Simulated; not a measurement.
Computed with an electronic-structure code, DFT PBE, scalar-relativistic, plane waves, PAW. Settings: cutoff 420 eV, Γ-centred meshes spaced at most about 0.3 Å⁻¹ (2π included), Gaussian smearing. No spin polarisation.

These are static total energies at zero pressure.

Problem. Order these relaxed structures of Li4BrF3 by energy, lowest first, with the energy over the lowest of them.
1.

Space group P4/mmm (No. 123). a = 5.450 Å, b = 5.450 Å, c = 4.034 Å, α = 90.00°, β = 90.00°, γ = 90.00°
```json
{"atom": "Li", "site": "4j", "symmetry": "m.2m", "x": "0.7600", "y": "0.7600", "z": "0.0000"}
{"atom": "Br", "site": "1d", "symmetry": "4/mmm", "x": "0.5000", "y": "0.5000", "z": "0.5000"}
{"atom": "F", "site": "2f", "symmetry": "mmm.", "x": "0.0000", "y": "0.5000", "z": "0.0000"}
{"atom": "F", "site": "1a", "symmetry": "4/mmm", "x": "0.0000", "y": "0.0000", "z": "0.0000"}
```

2.

Space group Pmn2_1 (No. 31). a = 6.788 Å, b = 5.871 Å, c = 5.349 Å, α = 90.00°, β = 90.00°, γ = 90.00°
| atom | site | symmetry | x | y | z |
| --- | --- | --- | --- | --- | --- |
| Li | 4b | 1 | 0.2924 | 0.6325 | 0.8465 |
| Li | 2a | m.. | 0.0000 | 0.2545 | 0.8500 |
| Li | 2a | m.. | 0.0000 | 0.8589 | 0.4815 |
| Br | 2a | m.. | 0.0000 | 0.8488 | 0.9959 |
| F | 4b | 1 | 0.2507 | 0.6526 | 0.4979 |
| F | 2a | m.. | 0.0000 | 0.2109 | 0.4989 |

3.

Space group Pmm2 (No. 25). a = 3.501 Å, b = 7.277 Å, c = 4.044 Å, α = 90.00°, β = 90.00°, γ = 90.00°
```csv
atom,site,symmetry,x,y,z
Li,2g,m..,0.0000,0.1950,0.0628
Li,1c,mm2,0.5000,0.0000,0.5463
Li,1d,mm2,0.5000,0.5000,0.2925
Br,1b,mm2,0.0000,0.5000,0.7687
F,2h,m..,0.5000,0.2104,0.2530
F,1a,mm2,0.0000,0.0000,0.7609
```

Solution. 2 (0 meV/atom), 3 (23 meV/atom), 1 (37 meV/atom). Counting Br or F atoms around Li (for each partner element, those within 1.25 times its shortest distance or 1.15 times the sum of covalent radii, where it is the nearest in units of that sum or under 1.3; a slash parts the counts of unlike sites): cell 2 has Li 4/5; cell 3 has Li 4/6; cell 1 has Li 5. All come from invented guesses.

Cells relaxed within their symmetry can be saddle points. Some candidate types were left out of the draw beforehand, so a known form may be missing.
